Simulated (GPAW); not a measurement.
Set up this calculation in GPAW 26.7.0, as a Python script.

* Task: single point from a typed occupation
* Functional: PBE
* Potentials or basis: GPAW PAW data sets (gpaw-data 1.2.1)
* Cutoff: 600 eV
* Basis: pw
* k mesh: 6 × 6 × 6
* Occupations: gaussian, width 0.05 eV
* Spin: collinear spin, random start
* Starting moments: [-3.29, 0.0] μB
* Hubbard terms: Nd f U = 5 eV
* Maxiter: 120
* random start of the orbitals: yes
* start of the occupation matrix: atoms
* Convergence: density=0.0001 energy=1e-05
* Symmetry: point_group=False

The structure of NdN lies in NdN.xyz:

```xyz
2
Lattice="3.3862792205 0.0000000000 0.0000000000 -1.6931396103 2.9326038293 0.0000000000 0.0000000000 0.0000000000 3.3048407500" Properties=species:S:1:pos:R:3 pbc="T T T"
Nd     0.0000000000      0.0000000000      0.0000000000
N      1.6931396104      0.9775346097      1.6524203750
```

The cell comes from a database or a generator and needn't be the stable form of this composition.

These files were run (other wordings do the same):

run.py

```python
import numpy as np
from ase.io import read
from gpaw import PW
from gpaw.dft import DFT
from gpaw.hubbard import aoom

atoms = read('NdN.xyz')
atoms.set_initial_magnetic_moments([-3.29, 0.0])

dft = DFT(atoms,
          mode=PW(600),
          xc='PBE',
          kpts={'size': (6, 6, 6), 'gamma': True},
          occupations={'name': 'methfessel-paxton', 'order': 0, 'width': 0.05},
          setups={'Nd': ':f,5.0'},
          nbands=25,
          convergence={'density': 0.0001, 'energy': 1e-05},
          symmetry={'point_group': False},
          random=True,
          maxiter=120,
          txt='gpaw.txt')
print(f'Energy: {dft.calculate_energy():.6f} eV')
print('Forces (eV/A):')
print(dft.calculate_forces().round(4))
print('Stress (eV/A^3):', dft.calculate_stress().round(6))
print('Moments:', dft.magmoms()[1][:, 2].round(3))
dft.write_converged()
dft.write_gpw_file('gs.gpw')
for a, l in {0: 3}.items():
    setup = dft.setups[a]
    for s, D_ii in enumerate(dft.density.D_asii[a]):
        n_mm = aoom(D_ii, l, setup.l_j, setup.n_j, setup.N0_q)[0]
        print(f'atom {a} spin {s} trace {n_mm.trace():.4f} eigenvalues', *np.linalg.eigvalsh(n_mm).round(3))
        np.savetxt(f'occupation-{a}-{s}.dat', n_mm, fmt='%8.4f')
```

Potentials or basis: GPAW PAW data sets (gpaw-data 1.2.1), pw.

Command:

```console
$ OMP_NUM_THREADS=1 python run.py
```

Results of the run:

```
Pressure               : -3.4 GPa
Largest force          : 0.028 eV/Å
Band gap on the k mesh : none (metal or under the smearing width)
Net moment             : -3.01 μB per cell
Site moments           : Nd -2.95; N +0.05 μB
```

Caveat: the cutoff is short for stress and forces, so pressures can be off by a GPa or more; one-centre terms of the f shell are cut off; the magnetic or orbital state may not be the lowest; spin-orbit coupling is left out, which moves the levels of the heavy elements.

It took 7.2 min on 1 thread of Intel(R) Xeon(R) Processor @ 2.70GHz (shared host), peak memory 0.29 GiB.
